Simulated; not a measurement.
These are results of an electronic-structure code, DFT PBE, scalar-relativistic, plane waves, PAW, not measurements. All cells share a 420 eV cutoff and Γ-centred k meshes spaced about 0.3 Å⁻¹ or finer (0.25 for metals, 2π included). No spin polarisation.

These are static total energies at zero pressure.

Compare these two cells of ZrH4, each relaxed at this level.

1.

```yaml
crystal:
  lattice:
    - [1.88552, -3.50736, 0.00000]
    - [1.88552, 3.50736, 0.00000]
    - [-0.67713, 0.00000, 5.32818]
  atoms:
    - { symbol: Zr, position: [0.18958, 0.81042, 0.25000] }
    - { symbol: Zr, position: [0.81042, 0.18958, 0.75000] }
    - { symbol: H, position: [0.66221, 0.28680, 0.07937] }
    - { symbol: H, position: [0.71320, 0.33779, 0.42063] }
    - { symbol: H, position: [0.16744, 0.28713, 0.14076] }
    - { symbol: H, position: [0.71287, 0.83256, 0.35924] }
    - { symbol: H, position: [0.83256, 0.71287, 0.85924] }
    - { symbol: H, position: [0.28713, 0.16744, 0.64076] }
    - { symbol: H, position: [0.28680, 0.66221, 0.57937] }
    - { symbol: H, position: [0.33779, 0.71320, 0.92063] }
```

2.

```yaml
crystal:
  lattice:
    - [2.82043, -1.79321, 0.00000]
    - [2.82043, 1.79321, 0.00000]
    - [-1.50026, 0.00000, 3.34331]
  atoms:
    - { symbol: Zr, position: [0.13004, 0.86996, 0.00000] }
    - { symbol: H, position: [0.77724, 0.42907, 0.81363] }
    - { symbol: H, position: [0.57093, 0.22276, 0.18637] }
    - { symbol: H, position: [0.45446, 0.93266, 0.61326] }
    - { symbol: H, position: [0.06734, 0.54554, 0.38674] }
```

Question: Which would you expect to be lower, and how large is the difference?

Answer: They are level within the accuracy (under 1 meV/atom apart). Cell 1 has space group C2/c (No. 15), 7.0 Å³/atom and no gap on its mesh; cell 2 has space group C2 (No. 5), 6.8 Å³/atom and no gap. Counting H atoms around Zr (those within 1.25 times the shortest such distance or 1.15 times the sum of covalent radii; a plus sign parts nearer from farther groups), cell 1 has Zr 10+2 and cell 2 has Zr 12. In cell 1, Zr has 10 H at 1.98–2.11 Å, 2 H at 2.35 Å and 2 Zr at 3.20 Å; around H on its first site lie 1 H at 1.82 Å, 4 H at 1.95–2.02 Å and 3 Zr at 1.98–2.11 Å; H on its second site has 3 H at 1.95–2.02 Å, 2 Zr at 2.07–2.08 Å, 3 H at 2.20–2.30 Å and 1 Zr at 2.35 Å. In cell 2, around Zr lie 12 H at 1.95–2.22 Å; H on its first site is surrounded by 1 H at 1.82 Å, 2 Zr at 1.95–2.06 Å, 1 H at 1.96 Å, 3 H at 2.11–2.14 Å, 1 Zr at 2.22 Å and 5 H at 2.30–2.44 Å; H on its second site has 1 H at 1.82 Å, 2 H at 1.96–1.99 Å, 3 Zr at 2.11–2.18 Å, 3 H at 2.14–2.18 Å and 3 H at 2.30–2.35 Å. Both come from trial cells of a structure search, whose lowest cell (Cmcm, 7.4 Å³/atom) lies 104 meV/atom below the lower of the two.

For metals, differences of a few meV/atom aren't resolved. The zero gap of C2 may come from the functional, which often closes small gaps, or the cell may be a true semimetal. With hydrogen, zero-point motion can shift such differences by 10 meV/atom or more. Trial moments fell under 0.15 μB along the way in C2/c and C2; another start might hold them. Cells relaxed within their symmetry can be saddle points. Some structure types and database cells were kept out of the candidates from the start, so a known form may be missing.

Wall-clock times with 5 to 10 atoms in the input, where recorded: PBE single point (2 runs), 3.1 to 4.2 s each; PBE cell relaxation (3 runs), 20 to 28 s each. They ran on one thread of AMD EPYC 9R45 (Zen 5). Launch command: `dft run input.yaml --threads 1 --pin off --max-ram 2560MiB --backend cpu --events-out ev --progress --plain --runs-dir out`. This isn't a like-for-like benchmark. The hosts were shared, and the program was a development build.
